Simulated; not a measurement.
The system is NbW.

```xyz
2
Lattice="2.8007 0.0000 0.0000 -1.4003 2.4254 0.0000 0.0000 0.0000 3.9933" Properties=species:S:1:pos:R:3 pbc="T T T"
Nb   -0.0197    1.6177   -0.0185
W     1.3836    0.8362    1.9990
```

The cell was built by a generator and needn't be a form met in nature.

The cell isn't the ideal one: atoms moved at random, drawn with an rms of 0.05 Å.

A run of the program on this cell left the log below. Logs are shortened: lines on timing, memory, paths and dates and some standing lists are left out, and cuts for length are marked.

```text
Warning: RAYON_NUM_THREADS=1 ignored (pool sized by the plan → 1); use --threads N
Nb: projections on atomic orbitals take those of the free atom 1s2 2s2 2p6 3s2 3p6 3d10 4s2 4p6 4d4 5s1, of charge +0.00 (hamiltonian.pseudopotentials.projection_atoms)
W: projections on atomic orbitals take those of the free atom 1s2 2s2 2p6 3s2 3p6 3d10 4s2 4p6 4d10 4f14 5s2 5p6 5d4 6s2, of charge +0.00 (hamiltonian.pseudopotentials.projection_atoms)
LAPW: plane waves up to 8.998 Å⁻¹, error target 1.0e-3 eV per atom; small_component_spin mean_spin; Nb in spheres of 1.211 Å, 31 of its electrons in bands, Dirac shells []; W in spheres of 1.332 Å, 44 of its electrons in bands, Dirac shells [] (how accurate: hamiltonian.pseudopotentials.lapw.basis_error, Limitations)
Engine: dft, x86_64-unknown-linux-gnu
Pseudopotentials: kind: all_electron
Pseudopotential: Nb, LAPW, valence charge 31, lapw/all_electron/scalar/gaussian/Nb, Koelling and Harmon's equation, gaussian nucleus
Pseudopotential: W, LAPW, valence charge 44, lapw/all_electron/scalar/gaussian/W, Koelling and Harmon's equation, gaussian nucleus
Functional definition: PBE
  parameter kappa = 0.804
  parameter beta = 0.06672455060314922
  exchange = pbe_x(kappa = kappa, mu = beta*pi^2/3)
  correlation = pbe_c(beta = beta)
Crystal: 2 atoms, lattice volume = 27.126 Å³
Basis set: ecut = 308.48706399719083 eV, 305 PW (Γ), exchange–correlation at level 2
Bands: 45, of which v1, the nominal top of the filled ones, is band 38 counted from 1 (37 counted from 0)
Symmetry: 1 space group operations
Space group: P1 (ITA 1), of the structure as read, at distance tolerance 3.0e-5 Å
[... 31 lines left out ...]
  E_kinetic    = 599464.744267
  E_xc         = -12083.114116
  E_electrostatic = -1130526.713240  (all electrons and nuclei)
  E_smearing   = -0.011546  (= −TS)
  E_closure    = 0.000000  (closes the sum)
  E_atoms      = -543126.336746  (free atoms, spherical and without spin; not in F)
  Σ components = -543145.094634   (vs F -543145.094634, Δ=0.00e0)
  Basis errors (estimates in eV, not in F): energy 2.8e-4 per atom: plane waves 2.4e-4 (1.3e-4 summed), levels above the bands 1.7e-113, relativity 7.2e-8, radial functions 4.0e-5, core shells 6.3e-8; eigenvalues (radial functions only) 1.3e-6; not estimated: angular momenta, meshes, grids; target (lapw.basis_error) 1.0e-3; muffin-tin radii Nb 1.211 Å, W 1.332 Å
--- Forces (eV/Å), atoms counted from 1 ---
  atom   1  Nb     0.00095880    -0.02103400     0.48919665
  atom   2  W     -0.00095874     0.02103435    -0.48918647
  max |Σ_I F_I| component: 1.02e-5 eV/Å
--- Stress (GPa, compression-positive) ---
       83.998056       0.181658       0.002999
        0.181658      80.523675      -0.037319
        0.002999      -0.037319      95.269594
  P = ⅓ Tr σ = 86.5971 GPa (865.971 kbar)
--- Band table (eV; the first three rows and the last of 424) ---
  k-point 0: bands = ["-403.0369", "-386.1473", "-386.1464", "-386.1398", "-310.9280", "-310.9280", "-310.9059", "-201.2074", "-201.2072", "-201.2060", "-201.1901", "-201.1868", "-160.5057", "-160.5052", "-160.4877", "-160.4853", "-160.4837", "-42.3102", "-23.2814", "-7.1009", "-6.2113", "-6.2065", "0.7657", "1.3803", "1.3828", "3.5667", "3.6012", "3.6114", "3.6120", "3.6267", "3.6281", "3.6308", "22.3226", "24.8792", "29.7687", "29.8452", "31.0973", "31.3222", "31.5669", "31.6698", "32.1860", "35.0814", "36.0010", "36.3977", "43.2717"]
  k-point 1: bands = ["-403.0369", "-386.1473", "-386.1464", "-386.1398", "-310.9280", "-310.9280", "-310.9059", "-201.2074", "-201.2072", "-201.2060", "-201.1901", "-201.1868", "-160.5057", "-160.5052", "-160.4877", "-160.4853", "-160.4837", "-42.3099", "-23.2868", "-7.0479", "-6.2095", "-6.2051", "0.6692", "1.3761", "1.3795", "3.5675", "3.6005", "3.6125", "3.6131", "3.6265", "3.6281", "3.6302", "22.6337", "25.0656", "29.4198", "29.4898", "31.0105", "31.1281", "31.9019", "32.0016", "32.2413", "34.2731", "36.3785", "36.7129", "42.5759"]
  k-point 2: bands = ["-403.0369", "-386.1473", "-386.1464", "-386.1398", "-310.9280", "-310.9280", "-310.9059", "-201.2074", "-201.2072", "-201.2060", "-201.1901", "-201.1868", "-160.5057", "-160.5052", "-160.4877", "-160.4853", "-160.4837", "-42.3092", "-23.2989", "-6.9250", "-6.2055", "-6.2019", "0.4506", "1.3667", "1.3721", "3.5693", "3.5989", "3.6155", "3.6161", "3.6255", "3.6278", "3.6285", "23.4174", "25.5715", "29.1106", "29.1327", "30.2577", "30.3842", "31.1988", "32.6018", "33.4205", "33.6834", "36.8677", "37.0278", "42.0055"]
  k-point 423: bands = ["-403.0369", "-386.1473", "-386.1464", "-386.1398", "-310.9280", "-310.9280", "-310.9059", "-201.2074", "-201.2072", "-201.2060", "-201.1901", "-201.1868", "-160.5057", "-160.5052", "-160.4877", "-160.4853", "-160.4837", "-42.2175", "-23.0208", "-7.2287", "-6.7615", "-6.5169", "-0.1566", "0.6309", "0.9494", "3.5822", "3.6017", "3.6073", "3.6122", "3.6258", "3.6274", "3.6318", "25.1572", "25.8475", "27.5763", "28.7487", "29.5183", "31.5913", "32.7333", "35.5315", "35.9514", "37.3341", "38.3733", "41.9604", "43.5202"]
--- Löwdin populations: 2 sites ---
  site symbol       q [e]
     0     Nb     41.1072
     1      W     73.8141
  spilling = 0.000684 (of n_electrons = 115.000000)
```

Problem. Write the input and the command behind it.

Solution. Single point with PBE, no spin polarisation. The files as run (others can give the same):

input.yaml
```yaml
crystal:
  lattice:
    - [2.80065031, 0.0, 0.0]
    - [-1.40032515, 2.42543431, 0.0]
    - [0.0, 0.0, 3.9932808]
  atoms:
    - { symbol: Nb, position: [0.326428, 0.666955, -0.00464] }
    - { symbol: W, position: [0.666421, 0.344767, 0.50058] }
kpoints:
  mp_grid: { grid: [11, 11, 7] }
scf:
  occupations: { method: fermi_dirac, width: 0.05 }
hamiltonian:
  xc: pbe
  pseudopotentials: { kind: all_electron, lapw: { basis_error: 0.001 } }
output:
  forces: true
  stress: true
  eigenvalues: true
  populations: true
```

Potentials or basis: all-electron LAPW, scalar-relativistic.
Launch:
```console
$ dft run input.yaml --threads 1 --pin off --max-ram 3072MiB --backend cpu --events-out ev --progress --plain --runs-dir out
```

Caveat: the cell as given lies far from equilibrium.

The PBE single point behind this (2 atoms in its input) took 12 min (wall time) on one thread of Intel Xeon at 2.5 GHz (Skylake/Cascade Lake), with a peak memory of 1.4 GiB. The host was shared with other jobs. The program was a development build.
